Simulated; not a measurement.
**BeH2 (C2) at 2 levels of theory**

One geometry, relaxed with PBE; plane waves with PAW potentials, scalar-relativistic. No spin polarisation. Gaps are the least over mesh and band path; pressure is positive in compression.

```yaml
crystal:
  lattice:
    - [3.23914, -3.14529, -0.00142]
    - [3.23914, 3.14529, -0.00142]
    - [-3.23074, 0.00000, 4.72464]
  atoms:
    - { symbol: Be, position: [0.10254, 0.70825, 0.25172] }
    - { symbol: Be, position: [0.01360, 0.40224, 0.74518] }
    - { symbol: Be, position: [0.29175, 0.89746, 0.74828] }
    - { symbol: Be, position: [0.59776, 0.98640, 0.25482] }
    - { symbol: H, position: [0.98870, 0.40791, 0.99191] }
    - { symbol: H, position: [0.33149, 0.66851, 0.50000] }
    - { symbol: H, position: [0.79285, 0.73668, 0.28116] }
    - { symbol: H, position: [0.27145, 0.96112, 0.24193] }
    - { symbol: H, position: [0.26332, 0.20715, 0.71884] }
    - { symbol: H, position: [0.03888, 0.72855, 0.75807] }
    - { symbol: H, position: [0.70882, 0.29118, 0.50000] }
    - { symbol: H, position: [0.59209, 0.01130, 0.00809] }
```

```
level  cutoff (eV)  k mesh  gap (eV)  pressure (GPa)
  PBE          420   6×6×6      4.32             0.0
```

Q: What comes out on the same cell with r2SCAN?

A:
```json
{"level": "r2SCAN", "cutoff (eV)": "500", "k mesh": "6×6×6", "gap (eV)": "4.78", "pressure (GPa)": "-0.8"}
```

Another cell of BeH2 relaxed alike, in I-43m, lies 45 meV/atom lower, so this cell isn't the stable form at this level.

The structure comes from a generated guess; another structure or a mixture of phases may lie lower.

Wall time of the runs, where recorded: PBE cell relaxation (2 runs, 12 to 18 atoms), 17 to 40 s each; PBE single point (12 atoms), 72 s; r2SCAN single point (12 atoms), 2.3 min. They ran on one thread of Arm Neoverse V1 or Arm Neoverse V2. Launch command: `dft run input.yaml --threads 1 --pin off --max-ram 2560MiB --backend cpu --events-out ev --progress --plain --runs-dir out`. The times give a sense of scale, and aren't a controlled comparison. The hosts were shared, so the times are rough. The program was a development build.
